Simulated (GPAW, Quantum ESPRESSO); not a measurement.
# Ga K-edge XANES of GaN (P6_3mc), part 4 of 5

Do two independent programs agree on the Ga K edge of GaN (P6_3mc)? The same cell and functional are run with XSpectra and with GPAW.

Quantum ESPRESSO 7.5 and GPAW 26.7.0; core-hole supercells, plane-wave PAW LDA.

So far. Step 10 (The field without a hole (GPAW)): The mesh shows a gap of 1.97 eV, so the hole is first treated in a charged cell, without the excited electron. Step 11 (Spectrum without a core hole, Ga atom 1 (GPAW)): Main maxima below 28 eV (height): 3.6 eV (0.59), 8.6 eV (1.92) and 19.4 eV (1.26). 

The database entry behind the starting cell differs from later determinations by our own check (about 0.3 % short, ideal inner coordinate), so it need not match the best structure at ambient conditions.

### Step 13. Spectrum with FCH, Ga atom 1 (GPAW)

Level of this step: X-ray absorption from dipole matrix elements to empty bands, plane-wave PAW LDA (GPAW).

The holes are 5.5 Å apart. The excited electron is left out and a uniform background balances the charge. After the field has converged, empty bands are computed with the density fixed and the dipole matrix elements are summed.

File xas.py:

```python
import numpy as np
from ase import Atoms
from ase.parallel import parprint, paropen
from gpaw import GPAW, PW, FermiDirac, Mixer, MixerDif, setup_paths
from gpaw.test import gen
setup_paths.insert(0, '.')
gen('Ga', name='fch1s', xcname='LDA', corehole=(1, 0, 1), write_xml=True)
from gpaw.mpi import world
world.barrier()

atoms = Atoms('Ga6N6',
    cell=[[0, -5.50792157, 0],
     [4.77, -2.75396078, 0],
     [-1.59, 2.75396078, 5.166]],
    scaled_positions=[[0.83333333, 0.5, 0.5],
     [0.16666667, 0.83333333, 0.5],
     [0.5, 0.16666667, 0.5],
     [0.66666667, 0, 0],
     [0, 0.33333333, 0],
     [0.33333333, 0.66666667, 0],
     [0.95833333, 0.625, 0.875],
     [0.29166667, 0.95833333, 0.875],
     [0.625, 0.29166667, 0.875],
     [0.79166667, 0.125, 0.375],
     [0.125, 0.45833333, 0.375],
     [0.45833333, 0.79166667, 0.375]],
    pbc=True)
atoms.calc = calc = GPAW(legacy_gpaw=True, mode=PW(500, force_complex_dtype=True), xc='LDA', setups={0: 'fch1s'},
    kpts={'size': (4, 4, 4), 'gamma': True}, occupations=FermiDirac(0.02),
    charge=0, mixer=Mixer(0.1, 5, 50), maxiter=150,
    convergence={'density': 0.0001, 'eigenstates': 1e-6}, txt='scf.txt')
energy = atoms.get_potential_energy() + calc.get_reference_energy()
ef = calc.get_fermi_level()
out = dict(energy=energy, fermi=ef, forces=atoms.get_forces().tolist())
parprint(f'all-electron energy {energy:.4f} eV, Fermi level {ef:.4f} eV')
ev = np.array([[calc.get_eigenvalues(k, s) for k in range(len(calc.get_ibz_k_points()))] for s in range(calc.get_number_of_spins())])
out['homo'], out['lumo'], out['counts'] = ev[ev < ef].max(), ev[ev > ef].min(), sorted(set((ev < ef).sum((0, 2)).tolist()))
out['filled'] = (ev[:, 0] < ef).sum(1).tolist()

from ase.units import Ha
from gpaw.xas import dipole_matrix_elements
nb = int(calc.get_number_of_electrons() / 2) + 84
top, nb = nb, nb + 8 + nb // 12
nscf = calc.fixed_density(kpts={'size': (5, 5, 5), 'gamma': True}, nbands=nb,
    convergence={'bands': top, 'eigenstates': 5e-3}, maxiter=60, txt='nscf.txt')
cell = atoms.cell.array
ops = [cell.T @ U.T @ np.linalg.inv(cell.T) for U in nscf.wfs.kd.symmetry.op_scc]
filled = [24]  # bands filled in the ground state, by spin
E = np.arange(-6, 34, 0.1)
fwhm = np.interp(E, [4, 25], [1.82, 3.5])
Y, X, zero, highest = 0, 0, 1e9, 1e9
for spin in range(nscf.get_number_of_spins()):
    wfs = nscf.wfs
    mine = wfs.bd.get_slice()  # this rank's bands
    A = dipole_matrix_elements(wfs.setups[0])
    eps = np.zeros((wfs.kd.nibzkpts, nb))
    d = np.zeros((3, A.shape[1], wfs.kd.nibzkpts, nb), complex)
    for kpt in wfs.kpt_u:
        if kpt.s == spin and 0 in kpt.P_ani:
            eps[kpt.k, mine] = kpt.eps_n * Ha
            d[:, :, kpt.k, mine] = (kpt.weight * wfs.nspins / 2) ** 0.5 * np.inner(A, kpt.P_ani[0])
    world.sum(eps)
    world.sum(d)
    T = np.einsum('amkn,bmkn->abkn', d, d.conj()).real
    T = sum(np.einsum('ai,ijkn,bj->abkn', R, T, R) for R in ops) / len(ops)
    empty = np.ones_like(eps, bool) & (np.arange(nb) >= filled[spin])
    zero, highest = min(zero, eps[empty].min()), min(highest, eps[:, top - 1].min())
    lines = [(eps, T, empty)] if spin == 0 else lines + [(eps, T, empty)]
for eps, T, empty in lines:
    f = np.einsum('aakn->akn', T).reshape(3, -1)
    x = eps.ravel() - zero
    w = np.interp(x, E, fwhm) / 2.35482
    g = np.exp(-0.5 * ((E[:, None] - x) / w) ** 2) / (w * (2 * np.pi) ** 0.5)
    Y = Y + (f * empty.ravel()) @ g.T
    X = X + (f * ~empty.ravel()) @ g.T
out.update(E=E.round(2).tolist(), xas=Y.tolist(), xes=X.tolist(), zero=zero, valid=highest - zero, nk=len(eps), nb=nb)
for i in range(0, len(E), 10):
    parprint(f'{E[i]:7.2f}', *(f'{v:10.3e}' for v in Y[:, i]))
import json
with paropen('out.json', 'w') as f:
    json.dump(out, f)
```

On the command line:

```sh
$ OMP_NUM_THREADS=1 mpirun -n 4 gpaw python xas.py
```

Numbers of over 12 decimals in the logs are rounded to 6 here.

Output:

```text
Input parameters:
  convergence: {density: 0.0001,
                eigenstates: 1e-06}
  kpts: {gamma: True,
         size: (4, 4, 4)}
  maxiter: 150
  mixer: {backend: pulay,
          beta: 0.1,
          method: separate,
          nmaxold: 5,
          weight: 50}
  mode: {ecut: 500.0,
         force_complex_dtype: True,
         name: pw}
  occupations: {fixmagmom: False,
                name: fermi-dirac,
                width: 0.02}
  setups: {0: fch1s}

Initialize ...

[... PAW data sets ...]

Reference energy: -315284.020577  # eV

Spin-paired calculation

[... convergence settings ...]
Symmetries present (total): 1
  [... symmetry matrices ...]

64 k-points: 4 x 4 x 4 Monkhorst-Pack grid + [1/8,1/8,1/8]
36 k-points in the irreducible part of the Brillouin zone
       k-points in crystal coordinates                weights
   0:     0.00000000    0.00000000    0.00000000          1/64
   1:     0.00000000    0.00000000    0.25000000          2/64
   2:     0.00000000    0.00000000    0.50000000          1/64
   3:     0.00000000    0.25000000   -0.25000000          2/64
   4:     0.00000000    0.25000000    0.00000000          2/64
   5:     0.00000000    0.25000000    0.25000000          2/64
   6:     0.00000000    0.25000000    0.50000000          2/64
   7:     0.00000000    0.50000000    0.00000000          1/64
   8:     0.00000000    0.50000000    0.25000000          2/64
   9:     0.00000000    0.50000000    0.50000000          1/64
          ...
  35:     0.50000000    0.50000000    0.50000000          1/64

Wave functions: Plane wave expansion
  Cutoff energy: 500.000 eV
  Number of coefficients (min, max): 3403, 3468
  Pulay-stress correction: 0.000000 eV/Ang^3 (de/decut=0.000000)
  Using FFTW library
  Wavefunction extrapolation:
    Improved wavefunction reuse through dual PAW basis

Occupation numbers: Fermi-Dirac:
  width: 0.0200  # eV

Eigensolver
   Davidson(niter=2)

Densities:
  Coarse grid: 30*30*32 grid
  Fine grid: 60*60*64 grid
  Total Charge: 1.000000

Density mixing:
  Method: separate
  Backend: pulay
  Linear mixing parameter: 0.1
  old densities: 5
  Width of damping distribution: 1.1
  Damping of long wavelength oscillations: 50

[... Hamiltonian set-up ...]
Number of atoms: 12
Number of atomic orbitals: 48
Number of bands in calculation: 33
Number of valence electrons: 48
Bands to converge: occupied

... initialized

Initializing position-dependent things.

Density initialized from atomic densities
Creating initial wave functions:
  33 bands from LCAO basis set

         N       N

           N
         Ga   N  Ga
        N  Ga   N
              Ga

        Ga      Ga

Atomic positions and initial magnetic moments

Positions:
   0 Ga     1.590000   -4.589935    2.583000    ( 0.0000,  0.0000,  0.0000)
   1 Ga     3.180000   -1.835974    2.583000    ( 0.0000,  0.0000,  0.0000)
   2 Ga     0.000000   -1.835974    2.583000    ( 0.0000,  0.0000,  0.0000)
   3 Ga     0.000000   -3.671948    0.000000    ( 0.0000,  0.0000,  0.0000)
   4 Ga     1.590000   -0.917987    0.000000    ( 0.0000,  0.0000,  0.0000)
   5 Ga     3.180000   -3.671948    0.000000    ( 0.0000,  0.0000,  0.0000)
   6 N      1.590000   -4.589935    4.520250    ( 0.0000,  0.0000,  0.0000)
   7 N      3.180000   -1.835974    4.520250    ( 0.0000,  0.0000,  0.0000)
   8 N      0.000000   -1.835974    4.520250    ( 0.0000,  0.0000,  0.0000)
   9 N     -0.000000   -3.671948    1.937250    ( 0.0000,  0.0000,  0.0000)
  10 N      1.590000   -0.917987    1.937250    ( 0.0000,  0.0000,  0.0000)
  11 N      3.180000   -3.671948    1.937250    ( 0.0000,  0.0000,  0.0000)

Unit cell:
           periodic     x           y           z      points  spacing
  1. axis:    yes    0.000000   -5.507922    0.000000    30     0.1520
  2. axis:    yes    4.770000   -2.753961    0.000000    30     0.1520
  3. axis:    yes   -1.590000    2.753961    5.166000    32     0.1614

  Lengths:   5.507922   5.507922   6.066297
  Angles:  116.999149 116.999149  60.000000

Effective grid spacing dv^(1/3) = 0.1677

iter:   1  -106.085319
iter:   2  -101.503672   -1.03  -0.57
iter:   3   -96.580947   -0.25  -0.68
iter:   4   -96.516174   -1.34  -1.13
iter:   5   -96.422341   -2.04  -1.39
iter:   6   -96.393259   -2.24  -1.97
iter:   7   -96.372542   -2.83  -2.04
iter:   8   -96.375561c  -3.08  -2.73
iter:   9   -96.372734c  -3.34  -2.48
iter:  10   -96.372403c  -5.06  -2.84
iter:  11   -96.372481c  -4.42  -3.15
iter:  12   -96.372417c  -4.48  -3.13
iter:  13   -96.372362c  -5.19  -3.28
iter:  14   -96.372360c  -6.82c -3.72
iter:  15   -96.372359c  -6.12c -3.88
iter:  16   -96.372359c  -5.79  -3.90
iter:  17   -96.372356c  -6.04c -3.90
iter:  18   -96.372355c  -6.99c -4.14c

Converged after 18 iterations.

Dipole moment: (3.155651, -5.955765, 4.132872) |e|*Ang

Energy contributions relative to reference atoms: (reference = -315284.020577)

Kinetic:       +138.046213
Potential:     -134.913373
External:        +0.000000
XC:             -99.427404
Entropy (-ST):   -0.000000
Local:           -0.077791
SIC:             +0.000000
--------------------------
Free energy:    -96.372355
Extrapolated:   -96.372355

Showing only first 2 kpts
 Kpt  Band  Eigenvalues  Occupancy
  0    22      6.33374    2.00000
  0    23      6.33378    2.00000
  0    24      8.03848    0.00000
  0    25     10.31250    0.00000

  1    22      6.18304    2.00000
  1    23      6.18718    2.00000
  1    24      9.16420    0.00000
[...]
Fermi level: 7.39483

Gap: 1.705 eV
Transition (v -> c):
  (s=0, k=0, n=23, [0.00, 0.00, 0.00]) -> (s=0, k=0, n=24, [0.00, 0.00, 0.00])
No difference between direct/indirect transitions

Forces in eV/Ang:
  0 Ga   -0.00000    0.00001    0.00371
  1 Ga   -0.00000    0.00002    0.66708
  2 Ga   -0.00000    0.00002    0.55429
  3 Ga    0.50066    0.24535   -0.73252
  4 Ga   -0.46283    0.31094   -0.73252
  5 Ga   -0.03788   -0.55626   -0.73252
  6 N     0.00007   -0.00008   -1.41119
  7 N     0.00007   -0.00008    0.29264
  8 N     0.00007   -0.00008    0.18668
  9 N     1.31745   -0.85313    0.63474
 10 N     0.08006    1.56736    0.63474
 11 N    -1.39743   -0.71451    0.63474
Scalar-relativistic atomic LDA calculation for Ga (Gallium, Z=31)
Core hole in 1s state (1s occupation: 1.0)
600 radial gridpoints.
|------------------------------------------------|
|------------------------------------------------|
[... the atom generator's iteration count ...]

Energy contributions:
-------------------------
Kinetic:    +1579.917338
XC:           -64.056343
Potential:  -3074.711888
-------------------------
Total:      -1558.850893

state      eigenvalue         ekin         rmax
-----------------------------------------------
1s^1.0 :  -388.741484   489.682052        0.032
2s^2.0 :   -49.583735    96.650470        0.179
2p^6.0 :   -44.241157    95.698510        0.142
3s^2.0 :    -6.342800    22.075605        0.550
3p^6.0 :    -4.562405    20.108727        0.544
3d^10.0:    -1.437339    15.083525        0.500
4s^2.0 :    -0.729245     2.681465        1.725
4p^1.0 :    -0.423197     1.741532        2.075
-----------------------------------------------
(units: Bohr and Hartree)

Generating PAW setup
Kinetic energy of the core from tauc = 1587.646789
Cutoffs:
rc(s)=2.200
rc(p)=2.200
rc(d)=2.200
rc(vbar)=1.980
rc(comp)=2.200
rc(nct)=2.200

Kinetic energy of the core states: 1572.812876
Charge: 1.0
Core electrons: 27.0
Valence electrons: 3.0
Pseudo-core charge: 1.215894
Shape function alpha=2.066
Pseudo-electron charge 4.660881
state    eigenvalue         norm
--------------------------------
4s(2) :    -0.729245     1.209524
*s    :     0.270755
4p(1) :    -0.423197     1.025939
*p    :     0.576803
*d    :     0.000000
--------------------------------

Diagonalizing with gridspacing h=0.050

state   all-electron     PAW
-------------------------------
4s:      -0.729245    -0.729478
4p:      -0.423197    -0.423398
*d:                   -0.111370
*f:                   -0.021469
-------------------------------
all-electron energy -315380.3929 eV, Fermi level 7.3948 eV
[...]
31.00  1.267e-07  1.267e-07  8.244e-08
  32.00  1.152e-07  1.152e-07  7.745e-08
  33.00  9.873e-08  9.870e-08  7.143e-08
```

The Ga K spectrum, Ga atom 1, full core hole (charged cell) (energy from the lowest empty level; intensity scaled to a mean of 1 over the first 20 eV; polarised curves are means over the symmetry-equivalent atoms):

| E (eV) | isotropic | ε ⊥ c | ε ∥ c |
| --- | --- | --- | --- |
| -2.0 | 0.00 | 0.00 | 0.00 |
| -1.4 | 0.00 | 0.00 | 0.00 |
| -0.8 | 0.00 | 0.00 | 0.00 |
| -0.2 | 0.00 | 0.00 | 0.00 |
| 0.4 | 0.02 | 0.02 | 0.02 |
| 1.0 | 0.08 | 0.08 | 0.07 |
| 1.6 | 0.25 | 0.27 | 0.21 |
| 2.2 | 0.57 | 0.61 | 0.49 |
| 2.8 | 0.96 | 1.01 | 0.86 |
| 3.4 | 1.22 | 1.24 | 1.17 |
| 4.0 | 1.23 | 1.20 | 1.30 |
| 4.6 | 1.16 | 1.06 | 1.36 |
| 5.2 | 1.20 | 1.03 | 1.54 |
| 5.8 | 1.33 | 1.12 | 1.76 |
| 6.4 | 1.50 | 1.32 | 1.84 |
| 7.0 | 1.76 | 1.75 | 1.78 |
| 7.6 | 2.04 | 2.26 | 1.60 |
| 8.2 | 2.06 | 2.44 | 1.30 |
| 8.8 | 1.75 | 2.14 | 0.97 |
| 9.4 | 1.35 | 1.63 | 0.81 |
| 10.0 | 1.11 | 1.22 | 0.89 |
| 10.6 | 1.05 | 1.01 | 1.13 |
| 11.2 | 1.04 | 0.89 | 1.32 |
| 11.8 | 0.96 | 0.79 | 1.30 |
| 12.4 | 0.82 | 0.68 | 1.09 |
| 13.0 | 0.67 | 0.58 | 0.85 |
| 13.6 | 0.58 | 0.52 | 0.70 |
| 14.2 | 0.55 | 0.49 | 0.66 |
| 14.8 | 0.58 | 0.51 | 0.71 |
| 15.4 | 0.65 | 0.58 | 0.81 |
| 16.0 | 0.75 | 0.67 | 0.92 |
| 16.6 | 0.84 | 0.76 | 1.01 |
| 17.2 | 0.92 | 0.85 | 1.06 |
| 17.8 | 0.98 | 0.93 | 1.07 |
| 18.4 | 1.02 | 1.01 | 1.03 |
| 19.0 | 1.02 | 1.06 | 0.94 |
| 19.6 | 0.99 | 1.07 | 0.84 |
| 20.2 | 0.94 | 1.04 | 0.76 |
| 20.8 | 0.90 | 0.99 | 0.71 |
| 21.4 | 0.86 | 0.94 | 0.70 |
| 22.0 | 0.82 | 0.88 | 0.70 |
| 22.6 | 0.79 | 0.82 | 0.71 |
| 23.2 | 0.76 | 0.77 | 0.73 |
| 23.8 | 0.74 | 0.72 | 0.78 |
| 24.4 | 0.74 | 0.69 | 0.84 |
| 25.0 | 0.76 | 0.68 | 0.91 |
| 25.6 | 0.78 | 0.69 | 0.96 |
| 26.2 | 0.80 | 0.71 | 0.98 |
| 26.8 | 0.81 | 0.74 | 0.96 |
| 27.4 | 0.81 | 0.76 | 0.90 |
| 28.0 | 0.79 | 0.78 | 0.82 |
| 28.6 | 0.77 | 0.79 | 0.72 |

Main maxima below 28 eV (height): 3.8 eV (1.25), 8.0 eV (2.09), 18.8 eV (1.02) and 27.0 eV (0.81). 

[end of part 4 of 5]

[Banner, clock and machine lines of the logs are left out without a mark of their own.]

[Logs are printed without paths, hosts, clocks, repeated set-up lines and the standing remarks that a program may print on its own settings, such as how far it seeks lower states.]

[Hosts, paths, dates, database ids (printed as entryN), source tags and the programs' standing remarks are cut or masked in the printed files.]

[Lists of maxima count a maximum above −3 eV only where it reaches 4 % of the highest in the window and stands out from its surroundings by 2 % of it (1.5 % where it reaches 55 %); shoulders and weaker maxima are passed over, and of the rest the first, up to two pre-edge ones and the few strongest are named.]
